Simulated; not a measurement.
## La3InN (antiperovskite structure)

**The experiment.** The Crystallography Open Database holds a cell as deposited of cubic La3InN (space group Pm-3m), temperature not stated (2003): a = 5.128 Å, 26.96 Å³/atom.

Level of theory: DFT, PBE, scalar-relativistic, no spin polarisation; plane waves to 420 eV with PAW datasets, 6×6×6 k-mesh, Gaussian smearing of 0.05 eV; PAW files: the program's generated set soft_2.

```cif
data_structure
_symmetry_space_group_name_H-M 'P 1'
_symmetry_Int_Tables_number 1
_cell_length_a 5.1420
_cell_length_b 5.1420
_cell_length_c 5.1420
_cell_angle_alpha 90.000
_cell_angle_beta 90.000
_cell_angle_gamma 90.000
_cell_volume 135.95
loop_
_atom_site_label
_atom_site_type_symbol
_atom_site_fract_x
_atom_site_fract_y
_atom_site_fract_z
_atom_site_occupancy
La1 La 0.00000 0.50000 0.50000 1
La2 La 0.50000 0.00000 0.50000 1
La3 La 0.50000 0.50000 0.00000 1
In1 In 0.00000 0.00000 0.00000 1
N1 N 0.50000 0.50000 0.50000 1
```

The start was a prototype's sites filled with these elements; the Crystallography Open Database holds the compound in this structure.

The geometry was relaxed with PBE and stays fixed; the gap of the first row includes a band path, the others are on their meshes. A negative pressure means that the level wants a smaller cell.

```json
{"level": "PBE", "k-mesh": "6×6×6", "gap (eV)": "metal", "P (GPa)": "0.0", "f electrons (Löwdin)": "0.20", "rough cost (core-min)": "–"}
{"level": "r²SCAN", "k-mesh": "6×6×6, 500 eV", "gap (eV)": "metal", "P (GPa)": "-0.1", "f electrons (Löwdin)": "0.18", "rough cost (core-min)": "0.3"}
{"level": "LDA", "k-mesh": "6×6×6", "gap (eV)": "metal", "P (GPa)": "-4.8", "f electrons (Löwdin)": "0.20", "rough cost (core-min)": "0.14"}
{"level": "PBE with spin–orbit coupling", "k-mesh": "6×6×6", "gap (eV)": "metal", "P (GPa)": "0.0", "f electrons (Löwdin)": "0.20", "rough cost (core-min)": "1.2"}
```

Question: Give the gap and the pressure for PBEsol (6×6×6).

Answer: Gap zero (metallic), pressure -2.9 GPa; cost of the order of 10 core-seconds.

**Reading the ladder.**

To first order a pressure P at this geometry moves the equilibrium volume by ΔV/V ≈ P/B0, with B0 = 65 GPa from PBE's equation of state: PBEsol −2.94/64.7 = −4.5 %, about 26.0 Å³/atom; LDA −4.82/64.7 = −7.4 %, about 25.2 Å³/atom (from 27.19). These are estimates, not relaxations, and those over 6 % overshoot where the cell shrinks, since it stiffens.

The database's cell has 26.96 Å³/atom; among these estimates PBE comes closest.

The pressures rise from LDA over PBEsol to PBE. The gradient terms favour an uneven density and so weaken the binding; PBEsol's are smaller than PBE's, and LDA has none.

**Against experiment.** PBE gives 5.142 Å and 27.19 Å³/atom, +0.8 % in volume (+0.3 % in length) from the database's cell. PBE usually overestimates volumes by a few per cent.

The cell is a metal with an odd number of electrons, and spin polarisation wasn't tried.

Pressures are a third of the stress tensor's trace; costs are rough, on shared cores (Intel(R) Xeon(R) Platinum 8259CL CPU @ 2.50GHz (Skylake/Cascade Lake)).
